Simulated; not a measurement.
Method: DFT PBE, scalar-relativistic, plane waves, PAW. Settings: cutoff 420 eV, Γ-centred meshes spaced at most about 0.3 Å⁻¹, and about 0.25 Å⁻¹ or finer for metals (2π included), Gaussian smearing. No spin polarisation.

All energies are static (0 K, no zero-point motion).

Compare these two cells of Si2Se, each relaxed at this level.

A.

```cif
data_structure
_symmetry_space_group_name_H-M 'C2/m'
_symmetry_Int_Tables_number 12
_cell_length_a 6.9700
_cell_length_b 3.7228
_cell_length_c 9.9057
_cell_angle_alpha 90.000
_cell_angle_beta 104.571
_cell_angle_gamma 90.000
_cell_volume 248.77
loop_
_atom_site_label
_atom_site_type_symbol
_atom_site_symmetry_multiplicity
_atom_site_Wyckoff_symbol
_atom_site_fract_x
_atom_site_fract_y
_atom_site_fract_z
_atom_site_occupancy
Si1 Si 4 i 0.82437 0.50000 0.44374 1
Si2 Si 4 i 0.32151 0.00000 0.96016 1
Se1 Se 4 i 0.87140 0.00000 0.27399 1
```

B.

```cif
data_structure
_symmetry_space_group_name_H-M 'P6/mmm'
_symmetry_Int_Tables_number 191
_cell_length_a 4.0543
_cell_length_b 4.0543
_cell_length_c 4.0374
_cell_angle_alpha 90.000
_cell_angle_beta 90.000
_cell_angle_gamma 120.000
_cell_volume 57.47
loop_
_atom_site_label
_atom_site_type_symbol
_atom_site_symmetry_multiplicity
_atom_site_Wyckoff_symbol
_atom_site_fract_x
_atom_site_fract_y
_atom_site_fract_z
_atom_site_occupancy
Si1 Si 2 d 0.33333 0.66667 0.50000 1
Se1 Se 1 a 0.00000 0.00000 0.00000 1
```

Problem. Which would you expect to be lower, and how large is the difference?

Solution. A is lower, by 0.32 eV/atom. A has space group C2/m (No. 12), 20.7 Å³/atom and no gap on its mesh; B has the AlB2 type, space group P6/mmm (No. 191), 19.2 Å³/atom and no gap. Counting Se atoms around Si (those within 1.25 times the shortest such distance or 1.15 times the sum of covalent radii; a plus sign parts nearer from farther groups; the shortest distance is added where it is long for a bond; a slash parts the counts of unlike sites), A has Si 1/2+1 and B has Si 6 from 3.1 Å. A and B both hold Si–Si nets. The lower one is the more open, so pressure narrows the difference. Even the lower one lies +0.05 eV/atom against the reference forms of the elements (uncorrected), so neither is stable at this level. Origin: A, invented, then shaken at random and relaxed again; B, invented. Shaken at random and relaxed again, B falls into A, 0.32 eV/atom lower, so it is a saddle point or a shallow minimum.

Cells without such a test can be saddle points.
